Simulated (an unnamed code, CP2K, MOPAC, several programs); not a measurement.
Energy against volume for InGaAs2, ordered on the zincblende lattice (P-4m2) with 4 atoms a cell, at fixed shape and fractional coordinates, computed by several methods (PBE and r2SCAN, where shown, with plane waves in the unnamed code); the cell shown is that of r2SCAN. With free coordinates or axes held, a curve is too stiff, and on another method's shape its minimum isn't the method's own volume. The symmetry is P-4m2 (No. 115, tetragonal); conventional cell a = 4.156 Å, c = 5.914 Å, 25.53 Å³ an atom. Ga has 4 As at 2.48 Å; As has 2 Ga at 2.48 Å and 2 In at 2.62 Å; In has 4 As at 2.62 Å. All values are calculated for a non-magnetic cell, which may be hypothetical. Energies count from each curve's lowest point; fits are third-order Birch-Murnaghan.

```yaml
crystal:
  lattice:
    - [4.15598, 0.00000, 0.00000]
    - [0.00000, 4.15598, 0.00000]
    - [0.00000, 0.00000, 5.91352]
  atoms:
    - { symbol: Ga, position: [0.00000, 0.00000, 0.00000] }
    - { symbol: As, position: [0.00000, 0.50000, 0.23007] }
    - { symbol: In, position: [0.50000, 0.50000, 0.50000] }
    - { symbol: As, position: [0.50000, 0.00000, 0.76993] }
```

PM7 (MOPAC), on the shape of the cell shown, as a cluster of 32 atoms at the zone centre:

| V (Å³/atom) | E (meV/atom) |
| --- | --- |
| 22.471 | 132.41 |
| 24.003 | 27.50 |
| 25.535 | 0.00 |
| 27.067 | 28.81 |
| 28.599 | 98.85 |

V₀ = 25.44 Å³ an atom and B₀ = 99 GPa.

r2SCAN, on the shape of its own relaxed cell:
```csv
V (Å³/atom),E (meV/atom)
24.003,20.37
24.769,4.72
25.535,0.00
26.301,4.50
27.067,16.49
```
V₀ = 25.52 Å³ an atom and B₀ = 64 GPa.

light PBE (260 eV and a coarse mesh), on the shape of the cell shown:
```
V (Å³/atom)  E (meV/atom)
     23.492        187.92
     24.513        123.19
     25.535         97.35
     26.556         46.52
     27.578          0.00
     28.599         52.57
```
The points scatter about the fit by more than 0.3 meV an atom, since at so low a cutoff the number of plane waves jumps with the volume, so no fit is quoted.

PBE/SZV (CP2K), on the shape of the cell shown:

| V (Å³/atom) | E (meV/atom) |
| --- | --- |
| 22.471 | 249.86 |
| 24.003 | 110.64 |
| 25.535 | 33.77 |
| 27.067 | 0.00 |
| 28.599 | 3.20 |

The points scatter about the fit by more than 0.3 meV an atom, so no fit is quoted.

PBE, on the shape of its own relaxed cell:
```csv
V (Å³/atom),E (meV/atom)
24.996,18.22
25.794,4.32
26.592,0.00
27.389,3.75
28.187,14.29
```
V₀ = 26.60 Å³ an atom and B₀ = 54 GPa.

Wall-clock times, where recorded: PBE single point in the unnamed code (11 runs, 4 atoms), 0.96 to 5.9 s each on 2 threads; r2SCAN single point in the unnamed code (5 runs, 4 atoms), 11 to 14 s each on 2 threads. They ran on Arm Neoverse V1. The hosts were shared with other jobs. The unnamed code was a development build.
